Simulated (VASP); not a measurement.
VASP 6.6.1 run: AlAs

INCAR

```
LASPH = .TRUE.
ISIF = 2
ALGO = All
ENCUT = 520
EDIFF = 1E-7
GGA = PE
PREC = Accurate
SIGMA = 0.02
NSW = 0
NELM = 120
NBANDS = 11
ISMEAR = -1
LCHARG = .FALSE.
LREAL = .FALSE.
LWAVE = .FALSE.
IBRION = -1
```

KPOINTS

```
KPOINTS created by Atomic Simulation Environment
0
Gamma
8 8 8
0 0 0
```

POSCAR

```
Al As
 1.0000000000000000
     0.0000000000000000    2.8389246376999999    2.8957031303999998
     2.8389246376999999    0.0000000000000000    2.8957031303999998
     2.8389246376999999    2.8389246376999999    0.0000000000000000
 Al  As
   1   1
Cartesian
  0.0000000000000000  0.0000000000000000  0.0000000000000000
  1.4194623188499997  1.4194623188499997  1.4478515651999997
```

The recommended PBE PAW datasets give the neutral cell 8 valence electrons.

Command

```
mpirun -np 1 vasp_std
```

OSZICAR

```
N       E                     dE             d eps       ncg     rms           ort
DAV:   1     0.143196422476E+02    0.14320E+02   -0.36118E+03   649   0.631E+02
DAV:   2    -0.861245872292E+01   -0.22932E+02   -0.21997E+02   649   0.881E+01
DAV:   3    -0.959365973918E+01   -0.98120E+00   -0.97954E+00   649   0.182E+01
DAV:   4    -0.960140962572E+01   -0.77499E-02   -0.77494E-02   649   0.193E+00
DAV:   5    -0.960156047033E+01   -0.15084E-03   -0.15084E-03   649   0.263E-01
SDA:   6    -0.919099138741E+01    0.41057E+00   -0.15084E-03   649   0.531E+00   0.000E+00
CGA:   7    -0.937048147286E+01   -0.17949E+00   -0.17913E+00   649   0.271E-01   0.286E-02
CGA:   8    -0.938339345962E+01   -0.12912E-01   -0.12896E-01   649   0.355E-02   0.419E-04
CGA:   9    -0.938490167070E+01   -0.15082E-02   -0.15062E-02   649   0.427E-03   0.107E-04
CGA:  10    -0.938508180814E+01   -0.18014E-03   -0.17972E-03   649   0.448E-04   0.259E-05
CGA:  11    -0.938510148400E+01   -0.19676E-04   -0.19586E-04   649   0.505E-05   0.564E-06
CGA:  12    -0.938510378891E+01   -0.23049E-05   -0.22406E-05   649   0.525E-06   0.434E-06
CGA:  13    -0.938510400904E+01   -0.22012E-06   -0.21165E-06   649   0.715E-07   0.128E-06
SDA:  14    -0.938510403856E+01   -0.29520E-07   -0.29088E-07   649   0.151E-07   0.283E-07
   1 F= -.93851040E+01 E0= -.93851040E+01  d E =-.144207E-11
```

From OUTCAR

```
k-points           NKPTS =     59   k-points in BZ     NKDIM =     59   number of bands    NBANDS=     11

   NELECT =       8.0000    total number of electrons

   dimension x,y,z NGX =    30 NGY =   30 NGZ =   30
   dimension x,y,z NGXF=    60 NGYF=   60 NGZF=   60

  energy-cutoff  :      520.00
  volume of cell :       46.68
      direct lattice vectors                 reciprocal lattice vectors
     0.000000000  2.838924638  2.895703130    -0.176123027  0.176123027  0.172669634
     2.838924638  0.000000000  2.895703130     0.176123027 -0.176123027  0.172669634
     2.838924638  2.838924638  0.000000000     0.176123027  0.176123027 -0.172669634

 k-points in reciprocal lattice and weights: KPOINTS created by Atomic Simulation Env
   0.00000000  0.00000000  0.00000000       0.002
   0.12500000  0.00000000  0.00000000       0.016
   0.25000000  0.00000000  0.00000000       0.016
   0.37500000 -0.00000000  0.00000000       0.016
   0.50000000  0.00000000  0.00000000       0.008
   0.12500000  0.12500000  0.00000000       0.004
   0.25000000  0.12500000  0.00000000       0.016
   0.37500000  0.12500000  0.00000000       0.016
   ...

 E-fermi :   4.1140

 k-point     1 :       0.0000    0.0000    0.0000
  band No.  band energies     occupation
      1      -8.0575      2.00000
      2       3.5823      2.00000
      3       3.6814      2.00000
      4       3.6814      2.00000
      5       5.4785      0.00000
      6       7.8768      0.00000
      7       7.8768      0.00000
      8       7.9096      0.00000
      9      12.3603      0.00000
     10      12.4248      0.00000
     11      12.7808      0.00000

 k-point     2 :       0.1250    0.0000    0.0000
  band No.  band energies     occupation
      1      -7.9102      2.00000
      2       2.2228      2.00000
      3       3.4508      2.00000
      4       3.5335      2.00000
      5       6.2682      0.00000
      6       8.1433      0.00000
      7       8.1558      0.00000
      8       8.2771      0.00000
      9      11.8777      0.00000
     10      12.1515      0.00000
     11      13.0866      0.00000

 k-point     3 :       0.2500    0.0000    0.0000
  band No.  band energies     occupation
      1      -7.5026      2.00000
      2       0.3130      2.00000
      3       3.1228      2.00000
      4       3.2409      2.00000
      5       6.1391      0.00000
      6       8.4717      0.00000
      7       8.5382      0.00000
      8       9.9332      0.00000
      9      11.8642      0.00000
     10      11.9514      0.00000
     11      12.9731      0.00000

 k-point     4 :       0.3750   -0.0000    0.0000
  band No.  band energies     occupation
      1      -6.9790      2.00000
      2      -1.1864      2.00000
      3       2.8601      2.00000
      4       3.0070      2.00000
      5       5.8043      0.00000
      6       8.3515      0.00000
      7       8.4835      0.00000
      8      11.2666      0.00000
      9      13.0839      0.00000
     10      13.1189      0.00000
     11      13.3334      0.00000

 k-point     5 :       0.5000    0.0000    0.0000
  band No.  band energies     occupation
      1      -6.7021      2.00000
      2      -1.7976      2.00000
      3       2.7644      2.00000
      4       2.9221      2.00000
      5       5.6759      0.00000
      6       8.2402      0.00000
      7       8.3834      0.00000
      8      11.3466      0.00000
      9      14.5693      0.00000
     10      14.9909      0.00000
     11      15.2009      0.00000

 ...

  Total        0.2889404      0.2889404     -0.0400845      0.0000000      0.0000000      0.0000000
  in kB        9.9180697      9.9180697     -1.3759276      0.0000000      0.0000000      0.0000000
  external PRESSURE =       6.1534039 kB  Pullay stress =       0.0000000 kB

 POSITION                                       TOTAL-FORCE (eV/Angst)
 -----------------------------------------------------------------------------------
      0.00000      0.00000      0.00000         0.000000      0.000000      0.000000
      1.41946      1.41946      1.44785        -0.000000     -0.000000     -0.000000
 -----------------------------------------------------------------------------------
    total drift:                               -0.000000     -0.000000     -0.000000

  FREE ENERGIE OF THE ION-ELECTRON SYSTEM (eV)
  ---------------------------------------------------
  free  energy   TOTEN  =        -9.3851040386 eV

  energy  without entropy=       -9.3851040386  energy(sigma->0) =       -9.38510404
```

It converged. Results: gap between bands v and c on the k mesh 1.42 eV; least direct gap on the k mesh 1.80 eV; pressure 0.6 GPa. Band v is the last that the valence electrons fill when counted band by band, and c is the next.

On sound settings PBE gives a gap of 1.42 eV on its mesh and a pressure of 0.6 GPa for the intended cell.

The run took about 22 s on one core of a shared host (Intel Xeon Platinum 8488C) and held 0.2 GiB at most.
